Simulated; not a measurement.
**YbN: one input, then a changed one**

The cell was built from the rocksalt type and relaxed in the same program, and has space group Fm-3m; it needn't be a known or the stable phase.

First run: DFT, PBE, all-electron PAW with datasets made for the crystal, scalar-relativistic.

Command: `dft run input.yaml --threads 1 --pin off --max-ram 2048MiB --backend cpu --events-out ev --progress --plain --runs-dir out` The run took 23 s on 1 thread of Arm Neoverse V2, with other jobs on the host, peak memory 0.58 GiB.

```yaml
crystal:
  lattice:
    - [0.0, 2.4004714609, 2.4004714609]
    - [2.4004714609, 0.0, 2.4004714609]
    - [2.4004714609, 2.4004714609, 0.0]
  atoms:
    - { symbol: Yb, position: [0.0, 0.0, 0.0] }
    - { symbol: "N", position: [0.5, 0.5, 0.5] }
kpoints:
  mp_grid: { grid: [14, 14, 14] }
  band_path:
    path:
      - [0.0, 0.0, 0.0]
      - [0.5, 0.0, 0.5]
      - [0.625, 0.25, 0.625]
      - [0.375, 0.375, 0.75]
      - [0.0, 0.0, 0.0]
      - [0.5, 0.5, 0.5]
      - [0.5, 0.25, 0.75]
      - [0.5, 0.0, 0.5]
    npoints: 8
scf:
  occupations: { method: fermi_dirac, width: 0.08 }
hamiltonian:
  xc: pbe
  pseudopotentials: { kind: all_electron, datasets: crystal }
output:
  forces: true
  stress: true
  eigenvalues: true
  efg: { contact_densities: true }
```

Result: converged; pressure 0.03 GPa; 16 SCF iterations.

Semilocal functionals without a Hubbard term describe localised f shells poorly; where the shell is localised, the real material differs.

Spin–orbit coupling is left out, though it moves levels of the heavy atoms by tenths of an eV or more.

A second input differs as follows:

```diff
@@ -22,4 +22,5 @@
 scf:
   occupations: { method: fermi_dirac, width: 0.08 }
+  max_iter: 100
 hamiltonian:
   xc: pbe
@@ -30,3 +31,4 @@
   eigenvalues: true
   efg: { contact_densities: true }
+total_charge: 10
```

Question: What is wrong with it, and what does the program do?

Answer: The fault is a charge that the system can't hold (a charged periodic cell is solved on a neutralising background, which makes energy and pressure unphysical). The run did not converge (100 SCF iterations). The log ends:
```
SCF iter  90: F=—  HF=-384123.453309 eV  |F-HF|=—  |Δ(HF+E_count)|=    2.19e0  Δρ=1.64e-1  dr2=9.29e0  ethr=4.01e-4  ⟨swp⟩=3.2  Hψ=4581  notcnv=0
SCF iter  91: F=—  HF=-384122.763558 eV  |F-HF|=—  |Δ(HF+E_count)|=   6.90e-1  Δρ=9.64e-2  dr2=2.74e0  ethr=4.01e-4  ⟨swp⟩=3.0  Hψ=4227  notcnv=0
SCF iter  92: F=—  HF=-384124.653067 eV  |F-HF|=—  |Δ(HF+E_count)|=    1.89e0  Δρ=1.84e-1  dr2=1.15e1  ethr=4.01e-4  ⟨swp⟩=3.2  Hψ=5043  notcnv=0  defer=1  recentre
SCF iter  93: F=—  HF=-384123.681465 eV  |F-HF|=—  |Δ(HF+E_count)|=   9.72e-1  Δρ=1.71e-1  dr2=1.00e1  ethr=4.01e-4  ⟨swp⟩=3.0  Hψ=4058  notcnv=0
SCF iter  94: F=—  HF=-384124.470975 eV  |F-HF|=—  |Δ(HF+E_count)|=   7.90e-1  Δρ=1.83e-1  dr2=1.13e1  ethr=4.01e-4  ⟨swp⟩=3.0  Hψ=4042  notcnv=0
SCF iter  95: F=—  HF=-384125.337484 eV  |F-HF|=—  |Δ(HF+E_count)|=   8.67e-1  Δρ=1.93e-1  dr2=1.25e1  ethr=4.01e-4  ⟨swp⟩=3.1  Hψ=4385  notcnv=0  defer=1
SCF iter  96: F=—  HF=-384125.639099 eV  |F-HF|=—  |Δ(HF+E_count)|=   3.02e-1  Δρ=1.96e-1  dr2=1.28e1  ethr=4.01e-4  ⟨swp⟩=2.0  Hψ=3161  notcnv=0  defer=1
SCF iter  97: F=—  HF=-384125.643219 eV  |F-HF|=—  |Δ(HF+E_count)|=   4.12e-3  Δρ=1.97e-1  dr2=1.28e1  ethr=4.01e-4  ⟨swp⟩=2.0  Hψ=3056  notcnv=0
SCF iter  98: F=—  HF=-384125.795765 eV  |F-HF|=—  |Δ(HF+E_count)|=   1.53e-1  Δρ=1.98e-1  dr2=1.30e1  ethr=4.01e-4  ⟨swp⟩=2.0  Hψ=3175  notcnv=0
SCF iter  99: F=—  HF=-384125.940902 eV  |F-HF|=—  |Δ(HF+E_count)|=   1.45e-1  Δρ=1.98e-1  dr2=1.31e1  ethr=4.01e-4  ⟨swp⟩=2.0  Hψ=3032  notcnv=0
SCF iter 100: F=—  HF=-384126.221471 eV  |F-HF|=—  |Δ(HF+E_count)|=   2.81e-1  Δρ=2.00e-1  dr2=1.33e1  ethr=4.01e-4  ⟨swp⟩=2.0  Hψ=3310  notcnv=0
Error: did not converge after 100 iterations: onsite_residual = 3.21e1 (threshold 6.25e-8), under the density mixer `msr1`, which `scf.mixing.algorithm: auto` chose by the deck's other keys (type `scf.mixing.algorithm: msr1` to keep it); raise `scf.max_iter`, which need not help a stalled SCF, or adjust the mixing (`scf.mixing`) or, under a smearing, its width (`scf.occupations.width`, in either direction: another width is another result); this SCF holds its density and magnetisation to the symmetry operations that it keeps, and cannot end on a state that breaks one of them: if the state sought breaks one, re-run with `crystal.symmetry.detect: false`, without `crystal.symmetry.time_reversal: true`, on a non-collinear deck whose state breaks time reversal, with `crystal.symmetry.time_reversal: false` beside it (there exact exchange or a DFT+U term alone can polarise the run; a magnetic state wants starting moments), where the deck allows it (that run may end on another state, and need not converge either); this run sums exchange and correlation on more points than the dense box has (`basis.xc_grid`), where a deck that converges on the dense box may not converge: try another level (where the key is left out runs that use forces, runs that use the stress, dielectric runs by a finite field, finite-displacement phonons, runs of phonons.displacement_patterns under a GGA or a meta-GGA, phonons by method: dfpt, dielectric runs by the response, runs on support functions, runs on PAW files under a meta-GGA or a hybrid on one, runs at kind: all_electron or under a hybrid on a GGA, runs under a text's formulas of a gradient, and runs on PAW files that evaluate rPW86 or Becke's exchange or LYP's correlation can take a finer level, which can go by the root key accuracy; a number is taken as typed), or, where it is served, `1`, the dense box, on which forces and the stress change with where the atoms sit on the grid; a lower level also moves a field's Born charges, by the response (dielectric, § Limitations, in the input reference) or by a finite field; under a meta-GGA, try another mixer (`scf.mixing.algorithm: anderson` or `broyden`); mind that the stability of the state on which such a run converges can go unchecked at the default of `scf.lower_state_search`; see `basis.xc_grid`, Limitations — the other mixer that `auto` picks from is left to try (`scf.mixing.algorithm: broyden`); it can need more iterations, either can converge an SCF that the other leaves open, and the two can end on different states; the input reference at `scf.mixing.algorithm` says more, and from which start to try it
```
